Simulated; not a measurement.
A relaxation computed with an electronic-structure code, from input to last step.

```yaml
crystal:
  lattice:
    - [4.1020896642, 0.0, 0.0]
    - [0.0, 4.1020896642, 0.0]
    - [0.0, 0.0, 9.4684921066]
  atoms:
    - { symbol: Li, position: [0.5, 0.5, 0.7193] }
    - { symbol: Li, position: [0.5, 0.5, 0.2807] }
    - { symbol: Sr, position: [0.0, 0.0, 0.0] }
    - { symbol: Ge, position: [0.0, 0.0, 0.5] }
    - { symbol: S, position: [0.5, 0.0, 0.846] }
    - { symbol: S, position: [0.0, 0.5, 0.846] }
    - { symbol: S, position: [0.5, 0.0, 0.154] }
    - { symbol: S, position: [0.0, 0.5, 0.154] }
basis:
  ecutwfc: 420
kpoints:
  mp_grid: { grid: [4, 4, 2] }
hamiltonian:
  xc: pbe
scf:
  occupations: { method: gaussian, width: 0.1 }
  lower_state_search: "off"
output:
  forces: true
  stress: true
  eigenvalues: true
relax:
  adjacent_minimum: "off"
  f_tol: 0.04
  max_steps: 70
  cell: { stress_tol: 0.4 }
```

```bash
dft run input.yaml --threads 1 --pin off --max-ram 2560MiB --backend cpu --events-out ev --progress --plain --runs-dir out
```

Computed with DFT PBE, scalar-relativistic, plane waves, PAW.

Of 9 frames 8 are shown, positions in Å and forces in eV/Å; the SCF threshold varies from step to step. Steps run on the plane waves of an earlier cell, with a Pulay correction in the pressure. The basis is chosen afresh for the last frame, the zero of the energies, and at times for earlier ones too; energy and pressure can step there, also at an unchanged geometry. Where two frames share a geometry here, they differ by under 2 meV/atom and 0.3 GPa.

```xyz
8
Lattice="4.1021 0.0000 0.0000 0.0000 4.1021 0.0000 0.0000 0.0000 9.4685" Properties=species:S:1:pos:R:3:forces:R:3 pbc="T T T" step=1 free_energy_over_end_meV_per_atom=687.39 pressure_GPa=18.25
Li    2.0510    2.0510    6.8107    0.0000    0.0000   -0.4715
Li    2.0510    2.0510    2.6578    0.0000    0.0000    0.4715
Sr    0.0000    0.0000    0.0000    0.0000    0.0000    0.0000
Ge    0.0000    0.0000    4.7342    0.0000    0.0000    0.0000
S     2.0510    0.0000    8.0103    0.0000    0.0000   -3.8559
S     0.0000    2.0510    8.0103    0.0000    0.0000   -3.8559
S     2.0510    0.0000    1.4581    0.0000    0.0000    3.8559
S     0.0000    2.0510    1.4581    0.0000    0.0000    3.8559
8
Lattice="4.2203 0.0000 0.0000 0.0000 4.2203 0.0000 0.0000 0.0000 9.7596" Properties=species:S:1:pos:R:3:forces:R:3 pbc="T T T" step=2 free_energy_over_end_meV_per_atom=257.71 pressure_GPa=6.95
Li    2.1102    2.1102    6.9594    0.0000    0.0000   -0.3882
Li    2.1102    2.1102    2.8002    0.0000    0.0000    0.3882
Sr    0.0000    0.0000    0.0000    0.0000    0.0000    0.0000
Ge    0.0000    0.0000    4.8798    0.0000    0.0000    0.0000
S     2.1102    0.0000    8.0558    0.0000    0.0000   -1.9763
S     0.0000    2.1102    8.0558    0.0000    0.0000   -1.9763
S     2.1102    0.0000    1.7039    0.0000    0.0000    1.9763
S     0.0000    2.1102    1.7039    0.0000    0.0000    1.9763
8
Lattice="4.2126 0.0000 0.0000 0.0000 4.2126 0.0000 0.0000 0.0000 10.0784" Properties=species:S:1:pos:R:3:forces:R:3 pbc="T T T" step=3 free_energy_over_end_meV_per_atom=81.36 pressure_GPa=2.13
Li    2.1063    2.1063    7.0446    0.0000    0.0000   -0.4803
Li    2.1063    2.1063    3.0338    0.0000    0.0000    0.4803
Sr    0.0000    0.0000    0.0000    0.0000    0.0000    0.0000
Ge    0.0000    0.0000    5.0392    0.0000    0.0000    0.0000
S     2.1063    0.0000    8.1071    0.0000    0.0000   -0.6807
S     0.0000    2.1063    8.1071    0.0000    0.0000   -0.6807
S     2.1063    0.0000    1.9713    0.0000    0.0000    0.6807
S     0.0000    2.1063    1.9713    0.0000    0.0000    0.6807
8
Lattice="4.1763 0.0000 0.0000 0.0000 4.1763 0.0000 0.0000 0.0000 10.1722" Properties=species:S:1:pos:R:3:forces:R:3 pbc="T T T" step=4 free_energy_over_end_meV_per_atom=28.05 pressure_GPa=0.12
Li    2.0882    2.0882    6.9008    0.0000    0.0000   -0.4595
Li    2.0882    2.0882    3.2714    0.0000    0.0000    0.4595
Sr    0.0000    0.0000    0.0000    0.0000    0.0000    0.0000
Ge    0.0000    0.0000    5.0861    0.0000    0.0000    0.0000
S     2.0882    0.0000    8.0313    0.0000    0.0000   -0.0935
S     0.0000    2.0882    8.0313    0.0000    0.0000   -0.0935
S     2.0882    0.0000    2.1408    0.0000    0.0000    0.0935
S     0.0000    2.0882    2.1408    0.0000    0.0000    0.0935
8
Lattice="4.1573 0.0000 0.0000 0.0000 4.1573 0.0000 0.0000 0.0000 10.0741" Properties=species:S:1:pos:R:3:forces:R:3 pbc="T T T" step=5 free_energy_over_end_meV_per_atom=7.81 pressure_GPa=-0.77
Li    2.0787    2.0787    6.6271    0.0000    0.0000   -0.1918
Li    2.0787    2.0787    3.4470    0.0000    0.0000    0.1918
Sr    0.0000    0.0000    0.0000    0.0000    0.0000    0.0000
Ge    0.0000    0.0000    5.0371    0.0000    0.0000    0.0000
S     2.0787    0.0000    7.8847    0.0000    0.0000   -0.0082
S     0.0000    2.0787    7.8847    0.0000    0.0000   -0.0082
S     2.0787    0.0000    2.1894    0.0000    0.0000    0.0082
S     0.0000    2.0787    2.1894    0.0000    0.0000    0.0082
8
Lattice="4.0910 0.0000 0.0000 0.0000 4.0910 0.0000 0.0000 0.0000 9.9598" Properties=species:S:1:pos:R:3:forces:R:3 pbc="T T T" step=6 free_energy_over_end_meV_per_atom=4.22 pressure_GPa=-0.41
Li    2.0455    2.0455    6.3434    0.0000    0.0000    0.2048
Li    2.0455    2.0455    3.6164    0.0000    0.0000   -0.2048
Sr    0.0000    0.0000    0.0000    0.0000    0.0000    0.0000
Ge    0.0000    0.0000    4.9799    0.0000    0.0000    0.0000
S     2.0455    0.0000    7.7242    0.0000    0.0000    0.0961
S     0.0000    2.0455    7.7242    0.0000    0.0000    0.0961
S     2.0455    0.0000    2.2356    0.0000    0.0000   -0.0961
S     0.0000    2.0455    2.2356    0.0000    0.0000   -0.0961
8
Lattice="4.0615 0.0000 0.0000 0.0000 4.0615 0.0000 0.0000 0.0000 10.0218" Properties=species:S:1:pos:R:3:forces:R:3 pbc="T T T" step=7 free_energy_over_end_meV_per_atom=1.50 pressure_GPa=0.07
Li    2.0307    2.0307    6.4066    0.0000    0.0000    0.1069
Li    2.0307    2.0307    3.6152    0.0000    0.0000   -0.1069
Sr    0.0000    0.0000    0.0000    0.0000    0.0000    0.0000
Ge    0.0000    0.0000    5.0109    0.0000    0.0000    0.0000
S     2.0307    0.0000    7.7930    0.0000    0.0000    0.0667
S     0.0000    2.0307    7.7930    0.0000    0.0000    0.0667
S     2.0307    0.0000    2.2288    0.0000    0.0000   -0.0667
S     0.0000    2.0307    2.2288    0.0000    0.0000   -0.0667
8
Lattice="4.0624 0.0000 0.0000 0.0000 4.0624 0.0000 0.0000 0.0000 10.1079" Properties=species:S:1:pos:R:3:forces:R:3 pbc="T T T" step=9 free_energy_over_end_meV_per_atom=0.00 pressure_GPa=0.11
Li    2.0312    2.0312    6.5215    0.0000    0.0000   -0.0141
Li    2.0312    2.0312    3.5863    0.0000    0.0000    0.0141
Sr    0.0000    0.0000    0.0000    0.0000    0.0000    0.0000
Ge    0.0000    0.0000    5.0539    0.0000    0.0000    0.0000
S     2.0312    0.0000    7.8989    0.0000    0.0000   -0.0168
S     0.0000    2.0312    7.8989    0.0000    0.0000   -0.0168
S     2.0312    0.0000    2.2090    0.0000    0.0000    0.0168
S     0.0000    2.0312    2.2090    0.0000    0.0000    0.0168
```

The start puts this composition into another compound's structure type, which needn't suit it. At the end the space group is P4/mmm (tolerance 0.05 Å).

The run took 42 s on 1 thread of Arm Neoverse V2, on a shared host, peak memory 0.45 GiB.

The k mesh is coarse.